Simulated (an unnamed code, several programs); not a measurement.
SrHfN₂, ordered on the rocksalt lattice (R-3m) with 4 atoms a cell, relaxed with r2SCAN in the unnamed code (plane waves, PAW): the symmetry is R-3m (No. 166, trigonal); conventional cell a = 3.341 Å, c = 17.711 Å, 14.27 Å³ an atom. Around Sr lie 6 N at 2.63 Å; around Hf lie 6 N at 2.26 Å; around N lie 3 Hf at 2.26 Å and 3 Sr at 2.63 Å. The cell was then scaled with its shape and fractional coordinates held, which makes it stiffer than a relaxed compression. The calculation is spin-unpolarised, and the structure need not be a phase that has been made.

```tsv
V (Å³/atom)	E (meV/atom)
13.413	31.17
13.841	7.38
14.269	0.00
15.125	25.34
```

Task: Pass a cubic E = c₀ + c₁u + c₂u² + c₃u³, with u = V − 14.162 Å³, through these points.

Result: c₀ = 0.43, c₁ = -8.269, c₂ = 40.118, c₃ = -4.8521 (meV and Å³).

Task: Where is the minimum, and what bulk modulus follows?

Result: dE/du = 0 at u = +0.105, so V₀ = 14.27 Å³. B = V₀ d²E/dV² = 14.27 × (2c₂ + 6c₃u) = 14.27 × 77.178 = 1101 meV/Å³, and 1 meV/Å³ is 0.16022 GPa: 176 GPa. A third-order Birch-Murnaghan fit to all five points gives 14.27 Å³ and 175 GPa.

Task: Predict the energy and the pressure at the withheld volume, 14.697 Å³.

Result: With u = +0.535: E ≈ 6.75 meV and P = −dE/dV ≈ -4.89 GPa. The run gives 6.66 meV and, from its stress, -4.86 GPa.

Cost: 5 of the runs behind this (r2SCAN single point; inputs of 4 atoms) took 6.5 to 7.4 s of wall time each (median 7.1 s), on 2 threads of Arm Neoverse V2. Launch command: `dft run input.yaml --threads 2 --pin off --max-ram 2764MiB --backend cpu --events-out ev --progress --plain --runs-dir out`. The hosts were shared, so the times are rough. The unnamed code was a development build.
